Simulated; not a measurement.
input.yaml

```yaml
crystal:
  lattice:
    - [4.0133430288, 0.0, 0.0]
    - [0.0, 4.0133430288, 0.0]
    - [0.0, 0.0, 4.0133430288]
  atoms:
    - { symbol: Be, position: [0.0, 0.0, 1.0] }
    - { symbol: Be, position: [0.5, 0.5, 0.5] }
    - { symbol: Be, position: [0.25, 0.0, 0.5] }
    - { symbol: Be, position: [0.75, 1.0, 0.5] }
    - { symbol: Be, position: [0.5, 0.25, 1.0] }
    - { symbol: Be, position: [0.5, 0.75, 1.0] }
    - { symbol: Be, position: [1.0, 0.5, 0.25] }
    - { symbol: Be, position: [1.0, 0.5, 0.75] }
hamiltonian:
  xc: r2scan
  pseudopotentials:
    kind: paw
    paw:
      Be: "pseudopotentials/Be.paw"
basis:
  ecutwfc: 500
  fft_grid_basis: typed
kpoints:
  mp_grid: { grid: [8, 8, 8], shift: [0, 0, 0] }
magnetization:
  spin_polarized: false
scf:
  occupations: { method: fermi_dirac, width: 0.1 }
```

Output

```
Engine: dft, x86_64-unknown-linux-gnu
Pseudopotentials: kind: paw
Pseudopotential: Be, paw, valence charge 2, recommended cutoff 500 eV (meta_gga) 
Functional definition: r2SCAN
  parameter k0 = 0.174
  parameter k1 = 0.065
  parameter a1 = 4.9479
  exchange = r2scan_x(k0 = k0, k1 = k1, a1 = a1)
  correlation = r2scan_c
Crystal: 8 atoms, lattice volume = 64.643 Å³
Basis set: ecut = 500 eV, 1647 PW (Γ), exchange–correlation on 120×120×120 points (64 copies of the dense FFT grid, shifted against one another)
Bands: 16, of which v1, the nominal top of the filled ones, is band 8 counted from 1 (7 counted from 0)
Symmetry: 48 space group operations
Space group: Pm-3n (ITA 223), of the structure as read, at distance tolerance 4.0e-5 Å
k-points: 35 of 512
Non-local potential: Be, projectors of the file, l = 0: 2, l = 1: 2, l = 2: 1
PAW form: soft (Blöchl's): semilocal exchange-correlation on the pseudo side does not see the compensation charge
PAW frozen core: Be, regenerated for the run's functional (the file was generated under x = pbe(κ = 0.804, μ = 0.2195149727645171), c = pbe(β = 0.06672455060314922))
PAW one-centre angular grid: Be, 302 points (default); XC on 255 of its mesh's 2635 points in the sphere
Initial density: superposition of atomic densities (neutral atoms: chi_scale 0, normalization atom), corrected by the library's trained network
Initial wavefunctions: pseudopotential atomic-orbital guess
Functional: x = r2scan, c = r2scan; τ floored in thin density (d = 2e-4 eV/Å³)
SCF iter   1: F=—  HF=-745.795586 eV  |F-HF|=—  |Δ(HF+E_count)|=         —  Δρ=6.61e-3  dr2=3.92e-2  dr2_τ=2.25e-1  ethr=1.77e-3  ⟨swp⟩=5.6  Hψ=3322  notcnv=0  defer=12
SCF iter   2: F=—  HF=-745.835307 eV  |F-HF|=—  |Δ(HF+E_count)|=   3.97e-2  Δρ=4.68e-3  dr2=1.69e-2  dr2_τ=3.49e-5  ethr=2.45e-4  ⟨swp⟩=2.0  Hψ=1351  notcnv=0  defer=49
SCF iter   3: F=—  HF=-745.830622 eV  |F-HF|=—  |Δ(HF+E_count)|=   4.68e-3  Δρ=1.15e-3  dr2=8.45e-4  dr2_τ=4.16e-5  ethr=1.06e-4  ⟨swp⟩=2.1  Hψ=794  notcnv=0  defer=49
SCF iter   4: F=—  HF=-745.830448 eV  |F-HF|=—  |Δ(HF+E_count)|=   1.74e-4  Δρ=5.74e-4  dr2=1.70e-4  dr2_τ=5.69e-6  ethr=5.28e-6  ⟨swp⟩=2.0  Hψ=691  notcnv=0  defer=49
SCF iter   5: F=—  HF=-745.830423 eV  |F-HF|=—  |Δ(HF+E_count)|=   2.51e-5  Δρ=1.10e-4  dr2=6.53e-6  dr2_τ=7.18e-8  ethr=1.06e-6  ⟨swp⟩=1.0  Hψ=511  notcnv=0  defer=49
SCF iter   6: F=—  HF=-745.830423 eV  |F-HF|=—  |Δ(HF+E_count)|=   1.45e-7  Δρ=2.77e-5  dr2=4.07e-7  dr2_τ=3.09e-9  ethr=4.08e-8  ⟨swp⟩=1.0  Hψ=511  notcnv=0  defer=49
SCF iter   7: F=-745.830423 eV  HF=-745.830423 eV  |F-HF|=2.98e-9  |Δ(HF+E_count)|=   8.05e-8  Δρ=5.22e-6  dr2=1.46e-8  dr2_τ=1.16e-10  ethr=6.25e-10  ⟨swp⟩=2.0  Hψ=969  notcnv=0
SCF 1 converged in 7 iterations: F = -745.830423 eV  dr2 = 1.46e-8
SCF converged after 7 iterations
Free energy (F): -745.830423 eV
Harris-Foulkes:  -745.830423 eV  (|F-HF|=2.98e-9)
Internal energy: -745.791945 eV  (E = F + TS)
E sigma→0 (E₀):  -745.811184 eV
Entropy (-TS):   -0.038478 eV (-4.810 meV/atom)
Fermi energy:    7.760570 eV
--- Per-component energies (eV) ---
  E_band       = 42.703865
  E_kinetic    = 165.816253
  E_local      = 23.529652  (includes V_loc(G=0)·N_el)
  E_nonlocal   = 33.754721
  E_hartree    = 0.392332
  E_xc         = -151.091120
  E_vxc        = -177.618303  (∫ρ·V_xc dr)
  E_paw        = -487.234569  (= ΣΔE_a)
  E_vpaw       = -10.604183  (= ΣTr[D̂ρ^β])
  E_aug_tail   = -0.000003  (compensation charges beyond the density's cutoff)
  E_vtau       = 7.041006  (kinetic-family band-sum trace: ∫τ·v_τ [+ j·A + Jᵃ·Aᵃ] dr)
  E_ewald      = -330.862995
  E_core_change = -0.096216  (= ΣΔE_core)
  E_smearing   = -0.038478  (= −TS)
  E_closure    = 0.000000  (closes the sum)
  Σ components = -745.830423   (vs F -745.830423, Δ=0.00e0)
```

Timing: the run behind this (8 atoms in its input) took 3.2 s of wall time on 2 threads (processor not recorded). The program was a development build.
